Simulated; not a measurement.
Steps from a short run of molecular dynamics on a 2×2×1 supercell (16 atoms) of ZnCdS2 (ordering on zincblende), relaxed with r2SCAN; forces from PBE, 2×2×2 mesh, Fermi-Dirac smearing of 0.069 eV, a Langevin thermostat at fixed volume, set at 800 K. Classical nuclei, no spin polarisation; a few dozen steps show the first response, not equilibrium. The structure comes from a prototype and may be hypothetical.

Cell vectors in Å:
```
7.9147 0.0000 0.0000
0.0000 7.9147 0.0000
0.0000 0.0000 5.7001
```

**Question.** At 60 fs the positions in Å are
```
Zn   0.035  -0.112   0.259
S   -0.066   2.043   1.175
Cd   1.813   1.962   3.008
S    1.836   0.022   4.479
Zn  -0.025   3.949  -0.241
S   -0.007   5.733   1.354
Cd   1.982   6.188   2.657
S    2.077   4.079   4.334
Zn   3.973  -0.191  -0.258
S    3.819   1.860   1.112
Cd   5.849   1.853   2.773
S    5.876  -0.070   4.408
Zn   4.010   4.069   0.073
S    3.991   5.912   1.285
Cd   6.005   6.054   2.846
S    5.908   3.976   4.324
```
What are the forces, and how far does the free energy (smearing included) lie above that of step 0, with the atoms on their sites?

**Answer.** 63.8 meV an atom; forces in eV/Å:
```
Zn  -0.423   0.153  -0.303
S    0.119  -0.559   0.598
Cd   0.375   0.662  -1.003
S    0.241  -0.652  -0.152
Zn   0.465  -0.043   0.018
S   -0.164   0.487  -0.874
Cd   0.225  -0.469   0.935
S   -0.385   0.180   0.002
Zn  -1.007   0.469   1.059
S    0.151   0.217   0.722
Cd  -0.417   0.488  -0.353
S    1.307   0.736   0.125
Zn  -0.173  -1.360  -0.537
S    0.249   0.817   0.072
Cd  -0.366  -0.818  -0.176
S   -0.197  -0.307  -0.134
```

Cost: the PBE dynamics run behind this (16 atoms in its input) needed 3.2 min of wall time on 4 threads of Arm Neoverse V1, with a peak memory of 1.3 GiB. Launch command: `dft run input.yaml --threads 4 --pin off --max-ram 3686MiB --backend cpu --events-out ev --progress --plain --runs-dir out`. The host was shared with other jobs. The program was a development build.
